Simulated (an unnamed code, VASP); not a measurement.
**BaZrO3 in VASP and in the unnamed code**

```
CELL_PARAMETERS angstrom
4.18066 0.00000 0.00000
0.00000 4.18066 0.00000
0.00000 0.00000 4.18066
ATOMIC_POSITIONS crystal
Ba 0.00000 0.00000 0.00000
Zr 0.50000 0.50000 0.50000
O 0.50000 0.50000 0.00000
O 0.50000 0.00000 0.50000
O 0.00000 0.50000 0.50000
```

The cell was built by a generator and isn't the measured one.

Alike in both runs: functional PBEsol; k mesh 6 × 6 × 6; occupations gaussian, width 0.02 eV; no spin polarisation.

The unnamed code relaxed the structure, and its values are those at the end. VASP's run is a single point on that final structure, the one shown.

|  | VASP | unnamed code |
| --- | --- | --- |
| version | VASP 6.6.1 | unnamed code |
| potentials or method | VASP PAW PBE potentials, release 64 (Ba_sv, Zr_sv, O) | scalar-relativistic, plane waves, PAW |
| plane-wave cutoff (eV) | 520 | 420 |
| valence electrons in the cell | 40 | 40 |

|  | VASP | unnamed code | unnamed code less VASP |
| --- | --- | --- | --- |
| gap on the k mesh at the Fermi level (eV) | 3.12 | 3.17 | +0.052 |
| least direct gap on the mesh (eV) | 3.33 | 3.36 | +0.023 |
| pressure (GPa) | 1.2 | 0.0 | -1.17 |

Caveats: the PAW data sets were made with another functional, which shifts forces and pressure a little (VASP); spin-orbit coupling is left out, which moves the levels of the heavy elements. A k mesh can miss the band edges.

Run times:

- unnamed code: 4.9 s of wall time on 4 threads of an Intel Xeon 6975P-C (Granite Rapids), started by `dft run input.yaml --threads 4 --pin off --max-ram 8192MiB --backend cpu --events-out ev --progress --plain --runs-dir out`.

Each run was timed once on a shared host, so it is rough. The unnamed code's time covers its whole relaxation, of 7 steps. The unnamed code was a development build. These times show the scale of the cost.
